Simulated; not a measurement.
TiS:

```
Ti S
1.0
     3.60866    0.00000    0.00000
    -1.80433    3.12519    0.00000
     0.00000    0.00000    3.52187
Ti S
1 1
Direct
  0.00000 0.00000 0.00000
  0.66667 0.33333 0.50000
```

The cell comes from a database or a generator and needn't be the stable form of this composition.

| Property | Result |
| --- | --- |
| Program | unnamed code |
| Task | single point |
| Functional | PBE |
| Potentials or basis | built-in PAW |
| Cutoff | 420 eV (not typed: the program's choice for these potentials) |
| k mesh | 9 × 9 × 8 |
| Occupations | fermi-dirac, width 0.05 eV |
| Spin | no spin polarisation |

On this cell: pressure -21.4 GPa; largest force under 0.003 eV/Å; band gap on the k mesh none (metal or under the smearing width).

The same run follows on a disturbed copy (atoms moved at random, drawn with an rms of 0.05 Å):

```
CELL_PARAMETERS angstrom
3.60866 0.00000 0.00000
-1.80433 3.12519 0.00000
0.00000 0.00000 3.52187
ATOMIC_POSITIONS crystal
Ti 0.00933 0.00362 0.98498
S 0.64985 0.32901 0.50598
```

Q: What does the disturbed cell give?

A: The energy (extrapolated to zero smearing) moves by +6.2 meV/atom; pressure -21.1 GPa; largest force 0.283 eV/Å; band gap on the k mesh none (metal or under the smearing width).

Forces on the atoms (eV/Å):
```
Ti  -0.268 -0.085  0.026
S    0.268  0.085 -0.026
```

Stress tensor (GPa, compression positive):
```
-19.85  -0.36  -0.41
 -0.36 -19.65  -0.15
 -0.41  -0.15 -23.67
```

Caveats: so large a pressure means that the cell lies far from this level's equilibrium, or that cutoff or potentials fall short (some runs).

Run times: of two timed runs behind this (PBE single point; inputs of 2 atoms), the shorter needed 1.7 s of wall time and the longer 8.2 s, on one thread of Intel Xeon at 2.3 GHz. Launch command: `dft run input.yaml --threads 1 --pin off --max-ram 3584MiB --backend cpu --events-out ev --progress --plain --runs-dir out`. The hosts were shared, so the times are rough. The program was a development build.
